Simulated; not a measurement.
V: the change of pressure with volume per atom

Results calculated with a development build, not measured. Equation of state of a cubic crystal from periodic Kohn-Sham density functional theory without spin; pressure of the converged LAPW basis.

Cell of the first row (space group Im-3m, No. 229):
```
V
1.0
     -1.4574     1.4574     1.4574
      1.4574    -1.4574     1.4574
      1.4574     1.4574    -1.4574
V
1
Direct
  0.00000 0.00000 0.00000
```

Settings of every row: formula V; structure type bcc; functional r2SCAN; spin treatment none; k mesh 16x16x16; occupation method fermi-dirac; occupation width 0.1 eV; datasets all-electron LAPW; dirac inner shells no; nucleus point.

```csv
row,volume per atom (Å³),pressure (GPa),energy above lowest point (meV/atom)
1,12.383,15.431,40.89
2,12.787,7.955,11.65
3,13.191,?,?
4,13.595,-4.196,3.62
5,13.998,-9.088,20.51
```

Question: what pressure should row 3 give?

Worked fit of pressure. Take u = (V_r/V)^(2/3) − 1 with V_r = 13.191 Å³ an atom, which is twice the finite (Eulerian) strain; such expansions in the strain, on which the Birch-Murnaghan equation of state is built, carry the rest volume and the bulk modulus. The shown rows have u = 0.04304, 0.02095, -0.01991, -0.03881. Least squares give pressure = 1.454 + 296.793 × u + 648.98 × u² GPa; a straight line predicts inner rows, each left out in turn, worse (root mean square 0.63 against 0.0045 GPa). The rows lie off it by 0.001, -0.002, 0.002, -0.001. The pressure vanishes at u = -0.0050, or V = 13.29 Å³ an atom, and there the bulk modulus at fixed shape and fractions is B = −V dP/dV = (2/3)(1 + u) dP/du = 193 GPa. The withheld row has u = 0, so the fit gives 1.454 + 296.793 × (0) + 648.98 × (0)² = 1.454 GPa.

The calculation gave 1.448 GPa. The fit lies 0.006 GPa (0.024 % of the column's range) above it; its largest miss of a shown row is 0.002 GPa.

The other values of row 3: energy above lowest point 0 meV/atom.
